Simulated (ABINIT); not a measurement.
**ReS2 in ABINIT: the effect of Hubbard term**

Crystal: ReS2.

```xyz
3
Lattice="4.1134 0.0000 0.0000 0.0000 4.1134 0.0000 0.0000 0.0000 2.9419" Properties=species:S:1:pos:R:3 pbc="T T T"
Re    0.0000    0.0000    0.0000
S     2.0567    0.0000    1.4709
S     0.0000    2.0567    1.4709
```

The cell was built by a generator and needn't be a form met in nature.

Alike in all runs:

* Program: ABINIT 10.8.3 (patched build)
* Task: projected density of states
* Functional: LDA
* Potentials or basis: JTH PAW PBE v2.0
* Cutoff: 599 eV
* k mesh: 7 × 7 × 9
* Occupations: fermi-dirac, width 0.05 eV
* Spin: no spin polarisation
* Double counting (usepawu): 1
* k mesh for the DOS: 10 × 10 × 13
* Fine-grid cutoff: 1197.3 eV

Task: One run gave: pressure -5.6 GPa. Which Hubbard term did it use?
A. Re d U = 8 eV
B. Re d U = 6 eV
C. Re d U = 4 eV
D. Re d U = 2 eV
E. Re d U = 0 eV

Result: B.

```csv
Hubbard term,pressure (GPa)
Re d U = 0 eV,-8.0
Re d U = 2 eV,-7.5
Re d U = 4 eV,-6.9
Re d U = 6 eV,-5.6
Re d U = 8 eV,-1.2
```

Caveats: the PAW data sets were made with another functional, which shifts forces and pressure a little; U without spin polarisation on a metal has little footing.

Cost: 5 timed runs behind this (inputs of 3 atoms) needed 6 to 6.2 min of wall time each (median 6 min), on one thread of Arm Neoverse V2. Launch command: `abinit run.abi > log 2>&1`. The hosts were shared, so the times are rough.
